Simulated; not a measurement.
The elements of this relaxed trial crystal are hidden behind letters.

```
lattice vectors (Å)
   3.0177    1.7423    6.8136
  -3.0177    1.7423    6.8136
   0.0000   -3.4846    6.8136
fractional positions
X 0.5000 0.5000 0.5000
X 0.1232 0.1232 0.1232
X 0.8768 0.8768 0.8768
Z 0.2898 0.2898 0.2898
Z 0.7102 0.7102 0.7102
Q 0.5000 0.5000 0.0000
Q 0.0000 0.5000 0.5000
Q 0.5000 0.0000 0.5000
```

Computed with an electronic-structure code, DFT PBE, scalar-relativistic, plane waves, PAW. Plane waves to 420 eV, a 6×6×6 mesh through Γ for the 8-atom cell and 0.10 eV Gaussian smearing; no spin polarisation.

| Item | Value |
| --- | --- |
| Space group | R-3m (No. 166) |
| Conventional cell | a = 6.035 Å, c = 20.441 Å |
| Volume per atom | 26.87 Å³ |
| Density | 6.35 g/cm³ |
| Formation energy | −1.51 eV/atom |
| Gap on the 6×6×6 mesh of the 8-atom cell | 0 eV (a metal) |

Energies are uncorrected and count from the elements' standard states at the same level.

Task: X is a lanthanide, Z is a d-block element of period 6 and Q is a p-block element of period 2. Which elements are they?

Result: X = La, Z = Hf, Q = O, so the formula is La3Hf2O3. Density times volume gives a mean mass of 6.35 × 26.87/1.6605 = 102.8 u per atom, and this set has 102.7 u. La on a site of symmetry -3m has 6 La at 3.60 Å and 6 O at 3.83 Å; Hf has 3 O at 1.96 Å, 1 La at 3.41 Å and 3 La at 3.85 Å; O is surrounded by 2 Hf at 1.96 Å, 4 O at 3.02 Å and 6 La at 3.83–3.93 Å; 1 more site not described. Other sets within the hints have nearly the same mass, so mass alone doesn't settle it; this one was computed.

Spin–orbit coupling, which can matter for Hf, is left out. An odd number of electrons in the primitive cell allows no gap without spin; a larger cell or a magnetic state could open one. The cell is a metal run without spin; a magnetic state may lie lower. Symmetry constrained the relaxation, so the result can be a saddle point. Another cell of the same search, in R-3m, lies 287 meV/atom lower, so this cell isn't the stable form at this level.

Cost: 3 of the runs behind this (PBE cell relaxation; inputs of 8 atoms) took 3 to 4.5 min of wall time each, on one thread of Arm Neoverse V2. Launch command: `dft run input.yaml --threads 1 --pin off --max-ram 2560MiB --backend cpu --events-out ev --progress --plain --runs-dir out`. The hosts were shared with other jobs. The program was a development build.
